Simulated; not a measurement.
Method: DFT PBE, scalar-relativistic, plane waves, PAW. All cells share a 420 eV cutoff and Γ-centred k meshes spaced at most about 0.3 Å⁻¹ (about 0.25 or finer for metals, 2π included). No spin polarisation.

All energies are static (0 K, no zero-point motion).

Question: Order these relaxed structures of Ge4P by energy, lowest first, with the energy over the lowest of them.
A.

```cif
data_structure
_symmetry_space_group_name_H-M 'P4/mmm'
_symmetry_Int_Tables_number 123
_cell_length_a 3.8992
_cell_length_b 3.8992
_cell_length_c 6.6455
_cell_angle_alpha 90.000
_cell_angle_beta 90.000
_cell_angle_gamma 90.000
_cell_volume 101.04
loop_
_atom_site_label
_atom_site_type_symbol
_atom_site_symmetry_multiplicity
_atom_site_Wyckoff_symbol
_atom_site_fract_x
_atom_site_fract_y
_atom_site_fract_z
_atom_site_occupancy
Ge1 Ge 4 i 0.50000 0.00000 0.29163 1
P1 P 1 a 0.00000 0.00000 0.00000 1
```

B.

```cif
data_structure
_symmetry_space_group_name_H-M 'P4/mmm'
_symmetry_Int_Tables_number 123
_cell_length_a 3.5466
_cell_length_b 3.5466
_cell_length_c 8.0991
_cell_angle_alpha 90.000
_cell_angle_beta 90.000
_cell_angle_gamma 90.000
_cell_volume 101.87
loop_
_atom_site_label
_atom_site_type_symbol
_atom_site_symmetry_multiplicity
_atom_site_Wyckoff_symbol
_atom_site_fract_x
_atom_site_fract_y
_atom_site_fract_z
_atom_site_occupancy
Ge1 Ge 2 h 0.50000 0.50000 0.32622 1
Ge2 Ge 2 g 0.00000 0.00000 0.16755 1
P1 P 1 b 0.00000 0.00000 0.50000 1
```

Answer: A (0 meV/atom), B (70 meV/atom). Forms: A P4/mmm; B P4/mmm. Counting Ge atoms around P (those within 1.25 times the shortest such distance or 1.15 times the sum of covalent radii; the shortest distance is added where it is long for a bond): A has P 8 from 2.7 Å; B has P 10 from 2.7 Å. Both come from invented guesses. The lowest form computed isn't among them: it has space group R-3m (No. 166), 19.3 Å³/atom and lies 171 meV/atom below the best shown. Even the lowest of the cells shown lies +0.34 eV/atom against the elements.

Cells relaxed within their symmetry can be saddle points. Some structure types and database cells were kept out of the candidates from the start, so a known form may be missing.
